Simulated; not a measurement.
Input

```yaml
crystal:
  lattice:
    - [14.0, 0.0, 0.0]
    - [0.0, 14.4, 0.0]
    - [0.0, 0.0, 14.8]
  atoms:
    - { symbol: Au, position: [0.5, 0.5, 0.5], spin: 1.0 }
  symmetry: { detect: false, time_reversal: true }
hamiltonian:
  xc: pbesol
  pseudopotentials:
    kind: paw
    paw:
      Au: "pseudopotentials/Au.paw"
basis:
  ecutwfc: 420
  fft_grid_basis: typed
kpoints:
  mp_grid: { grid: [1, 1, 1], shift: [0, 0, 0] }
magnetization:
  spin_polarized: true
scf:
  occupations: { method: fermi_dirac, width: 0.01 }
```

Output

```
Warning: the record states the generating functional pbe (its physics header spells it `PBE`), which answers neither for hamiltonian.xc's functional nor for the pbesol family's — results may be inconsistent (PPs are generated against a specific XC)
Engine: dft, aarch64-unknown-linux-gnu
Pseudopotentials: kind: paw
Pseudopotential: Au, paw, valence charge 19, recommended cutoff 420 eV (normal) 
Functional definition: PBEsol
  exchange = pbesol_x
  correlation = pbesol_c
Crystal: 1 atoms, lattice volume = 2983.680 Å³
Basis set: ecut = 420 eV, 58327 PW (Γ)
Bands: 14, of which v1, the nominal top of the filled ones, is band 10 counted from 1 (9 counted from 0)
Symmetry: 1 space group operations
k-points: 1
Non-local potential: Au, projectors of the file, l = 0: 3, l = 1: 2, l = 2: 2, l = 3: 1
PAW form: soft (Blöchl's): semilocal exchange-correlation on the pseudo side does not see the compensation charge
PAW frozen core: Au, regenerated for the run's functional, and the local potential with it (the file was generated under x = pbe(κ = 0.804, μ = 0.2195149727645171), c = pbe(β = 0.06672455060314922))
PAW one-centre angular grid: Au, 590 points (default); XC on 64 Gauss nodes
Initial density: superposition of atomic densities (neutral atoms: chi_scale 0, normalization atom)
Starting moments: Σ|m| = 1 μB on 1 of 1 site
Initial wavefunctions: pseudopotential atomic-orbital guess
Functional: x = pbesol(κ = 0.804, μ = 0.12345679012345678), c = pbesol(β = 0.046)
iter 1 solved again at ethr=3.42e-6 eV; its pass at ethr=3.10e-3 eV (dr2=6.49e-4 eV) is discarded
SCF iter   1: F=—  HF=-13003.157228 eV  |F-HF|=—  |Δ(HF+E_count)|=         —  Δρ=3.94e-3 (↑3.94e-3 ↓3.90e-3)  dr2=6.83e-4  dr2_m=4.20e-1  M=1.000 μB ∫|m|=1.000 μB  β_m=0.30  ethr=3.42e-6  ⟨swp⟩=3.5  Hψ=250  notcnv=0
spin=Collinear: Resta preconditioning applied to the charge; magnetization (m = ρ↑ − ρ↓) channel mixes plain (no charge-response kernel on spin).
SCF iter   2: F=—  HF=-13003.250778 eV  |F-HF|=—  |Δ(HF+E_count)|=   9.36e-2  Δρ=2.93e-3 (↑2.93e-3 ↓2.90e-3)  dr2=3.03e-4  dr2_m=2.32e-1  M=1.000 μB ∫|m|=1.002 μB  β_m=0.30  ethr=3.42e-6  ⟨swp⟩=4.0  Hψ=80  notcnv=0
spin-set hold released at iteration 2 (site moments show no strong build): the magnetisation degrees of freedom join the quasi-Newton model from the next iteration; the mixer history was kept
SCF iter   3: F=—  HF=-13003.302649 eV  |F-HF|=—  |Δ(HF+E_count)|=   5.19e-2  Δρ=2.18e-3 (↑2.18e-3 ↓2.15e-3)  dr2=2.10e-5  dr2_m=1.28e-1  M=1.000 μB ∫|m|=1.013 μB  β_m=0.06  ethr=1.60e-6  ⟨swp⟩=4.0  Hψ=75  notcnv=0
SCF iter   4: F=—  HF=-13003.325406 eV  |F-HF|=—  |Δ(HF+E_count)|=   2.28e-2  Δρ=1.75e-3 (↑1.75e-3 ↓1.73e-3)  dr2=1.48e-5  dr2_m=8.30e-2  M=1.000 μB ∫|m|=1.022 μB  β_m=0.44  ethr=1.11e-7  ⟨swp⟩=3.0  Hψ=79  notcnv=0
SCF iter   5: F=—  HF=-13003.365765 eV  |F-HF|=—  |Δ(HF+E_count)|=   4.04e-2  Δρ=3.87e-4 (↑3.87e-4 ↓3.43e-4)  dr2=6.59e-5  dr2_m=3.64e-3  M=1.000 μB ∫|m|=1.060 μB  β_m=0.77  ethr=7.76e-8  ⟨swp⟩=5.0  Hψ=97  notcnv=0
SCF iter   6: F=—  HF=-13003.367870 eV  |F-HF|=—  |Δ(HF+E_count)|=   2.11e-3  Δρ=2.50e-5 (↑2.34e-5 ↓2.50e-5)  dr2=6.05e-5  dr2_m=4.23e-6  M=1.000 μB ∫|m|=1.072 μB  β_m=0.74  ethr=7.76e-8  ⟨swp⟩=4.0  Hψ=73  notcnv=0
SCF iter   7: F=—  HF=-13003.367869 eV  |F-HF|=—  |Δ(HF+E_count)|=   6.16e-7  Δρ=1.59e-5 (↑1.59e-5 ↓1.17e-5)  dr2=2.10e-5  dr2_m=1.06e-6  M=1.000 μB ∫|m|=1.072 μB  β_m=0.65  ethr=7.76e-8  ⟨swp⟩=2.5  Hψ=62  notcnv=0
SCF iter   8: F=—  HF=-13003.367868 eV  |F-HF|=—  |Δ(HF+E_count)|=   1.38e-6  Δρ=6.39e-6 (↑6.39e-6 ↓4.61e-6)  dr2=3.26e-6  dr2_m=1.77e-7  M=1.000 μB ∫|m|=1.072 μB  β_m=0.83  ethr=7.76e-8  ⟨swp⟩=2.0  Hψ=43  notcnv=0
SCF iter   9: F=—  HF=-13003.367868 eV  |F-HF|=—  |Δ(HF+E_count)|=   4.39e-7  Δρ=1.39e-6 (↑1.39e-6 ↓1.02e-6)  dr2=1.63e-7  dr2_m=6.30e-9  M=1.000 μB ∫|m|=1.072 μB  β_m=0.67  ethr=1.72e-8  ⟨swp⟩=2.0  Hψ=48  notcnv=0
SCF iter  10: F=-13003.367868 eV  HF=-13003.367868 eV  |F-HF|=3.58e-9  |Δ(HF+E_count)|=   1.05e-7  Δρ=1.85e-7 (↑1.85e-7 ↓1.34e-7)  dr2=3.12e-9  dr2_m=4.09e-11  M=1.000 μB ∫|m|=1.072 μB  ethr=5.26e-10  ⟨swp⟩=3.0  Hψ=65  notcnv=0
SCF 1 converged in 10 iterations: F = -13003.367868 eV  dr2 = 3.12e-9
iteration 10: the least curvature of the free energy that was read at this close is 0.720 (0.887 in the run's own bands): not negative
SCF converged after 10 iterations
Magnetization: 1.0000 μB (10.0000 up, 9.0000 down)
Absolute magnetization: 1.0618 μB (∫|ρ↑−ρ↓|, with the PAW one-centre terms)
Spin contamination: 0.0015 ħ² per cell (⟨S²⟩ above its minimum at these occupations)
Per-site moments (μB) at R_I (Å): [(0.9999926090481428, 5.775)]
Free energy (F): -13003.367868 eV
Harris-Foulkes:  -13003.367868 eV  (|F-HF|=3.58e-9)
Internal energy: -13003.367868 eV  (E = F + TS)
E sigma→0 (E₀):  -13003.367868 eV
Fermi energy:    -5.598522 eV
--- Per-component energies (eV) ---
  E_band       = -646.713461
  E_kinetic    = 608.153378
  E_local      = -6080.992158  (includes V_loc(G=0)·N_el)
  E_nonlocal   = 80.909765
  E_hartree    = 2691.427612
  E_xc         = -222.501038
  E_vxc        = -268.853664  (∫ρ·V_xc dr)
  E_paw        = -9568.826753  (= ΣΔE_a)
  E_vpaw       = -368.791477  (= ΣTr[D̂ρ^β])
  E_aug_tail   = 0.001399  (compensation charges beyond the density's cutoff)
  E_ewald      = -511.849552
  E_core_change = 0.309479  (= ΣΔE_core)
  E_smearing   = -0.000000  (= −TS)
  E_closure    = 0.000000  (closes the sum)
  Σ components = -13003.367868   (vs F -13003.367868, Δ=0.00e0)
--- Band table (eV) ---
  k-point 0 ↑: bands = ["-108.0822", "-59.5621", "-59.5621", "-59.5621", "-6.8695", "-6.8694", "-6.8694", "-6.8694", "-6.8694", "-5.9835", "-0.7906", "-0.7893", "-0.7877", "-0.0126"]
  k-point 0 ↓: bands = ["-108.0756", "-59.5433", "-59.5433", "-59.5433", "-6.5817", "-6.5817", "-6.5817", "-6.5817", "-6.5817", "-5.2135", "-0.2002", "-0.1972", "-0.1936", "0.1077"]
```

Launched by

```sh
dft run input.yaml --threads 4 --pin off --max-ram 8192MiB --backend cpu --events-out ev --progress --plain --runs-dir out
```

On 4 threads of Arm Neoverse V2 (shared host) this took about 8.8 s of wall time and 33 s of CPU time, with 1.6 GiB at the peak.
